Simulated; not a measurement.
Computed with DFT PBE, scalar-relativistic, plane waves, PAW. All cells share a 420 eV cutoff and Γ-centred k meshes spaced at most about 0.3 Å⁻¹ (about 0.25 or finer for metals, 2π included). No spin polarisation.

Temperature and zero-point effects are left out.

Problem. Order these relaxed structures of Li2P by energy, lowest first, with the energy over the lowest of them.
A.

```
Li P
1.0
     2.42099   -3.73514    0.00000
     2.42099    3.73514    0.00000
    -1.58841    0.00000    4.56263
Li P
4 2
Direct
  0.07855 0.39767 0.75415
  0.60233 0.92145 0.24585
  0.39767 0.07855 0.75415
  0.92145 0.60233 0.24585
  0.71220 0.71220 0.71284
  0.28780 0.28780 0.28716
```

B.

```
Li P
1.0
     4.30886    0.00000    0.00000
    -2.15443    3.73158    0.00000
     0.00000    0.00000    6.89954
Li P
4 2
Direct
  0.00000 0.00000 0.00000
  0.33333 0.66667 0.22044
  0.66667 0.33333 0.50000
  0.33333 0.66667 0.77956
  0.66667 0.33333 0.16403
  0.66667 0.33333 0.83596
```

Solution. A (0 meV/atom), B (163 meV/atom). Forms: A C2/m; B P-6m2. Counting P atoms around Li (those within 1.25 times the shortest such distance or 1.15 times the sum of covalent radii; a slash parts the counts of unlike sites): A has Li 5; B has Li 2/3/6. A and B both hold P–P pairs. Origin: A, invented, then shaken at random and relaxed again; B, invented.

Cells relaxed within their symmetry can be saddle points. Some structure types and database cells were kept out of the candidates from the start, so a known form may be missing.
